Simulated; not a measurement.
The elements of this relaxed trial crystal are hidden behind letters.

```
lattice vectors (Å)
   2.0636    1.1914   13.5707
  -2.0636    1.1914   13.5707
   0.0000   -2.3829   13.5707
fractional positions
X 0.7528 0.7528 0.7528
X 0.4998 0.4998 0.4998
X 0.2469 0.2469 0.2469
Z 0.9986 0.9986 0.9986
Q 0.6921 0.6921 0.6921
Q 0.4388 0.4388 0.4388
Q 0.9331 0.9331 0.9331
Q 0.1859 0.1859 0.1859
```

The calculation used an electronic-structure code, DFT PBE, scalar-relativistic, plane waves, PAW. The final run on the 8-atom cell used 420 eV, a Γ-centred 12×12×12 mesh, 0.02 eV smearing and no spin polarisation.

- Space group: R3m (No. 160)
- Conventional cell: a = 4.127 Å, c = 40.712 Å
- Volume per atom: 25.02 Å³
- Density: 5.18 g/cm³
- Energy over the elements: −0.676 eV/atom
- Gap on the 12×12×12 mesh of the 8-atom cell: 0.75 eV

Energies are uncorrected and count from the elements' standard states at the same level.

Q: X is a d-block element of period 4, Z is a d-block element of period 5 and Q is a p-block element of period 4. Which elements are they?

A: X = Zn, Z = Cd, Q = Se, so the formula is Zn3CdSe4. Density times volume gives a mean mass of 5.18 × 25.02/1.6605 = 78.1 u per atom, and this set has 78.1 u. Zn on its first site is surrounded by 4 Se at 2.47–2.51 Å; Cd has 4 Se at 2.62–2.67 Å; Se on its first site has 1 Zn at 2.47 Å and 3 Cd at 2.62 Å; 5 more sites not described. Other sets within the hints have nearly the same mass, so mass alone doesn't settle it; this one was computed.

Kohn–Sham gaps at this level usually fall short of measured ones. Symmetry constrained the relaxation, so the result can be a saddle point.

Timing: 3 of the runs behind this (PBE cell relaxation; inputs of 8 atoms) needed 28 s to 5.1 min of wall time each, on one thread of Intel Xeon 6975P-C (Granite Rapids). Launch command: `dft run input.yaml --threads 1 --pin off --max-ram 2560MiB --backend cpu --events-out ev --progress --plain --runs-dir out`. The hosts were shared, and the program was a development build.
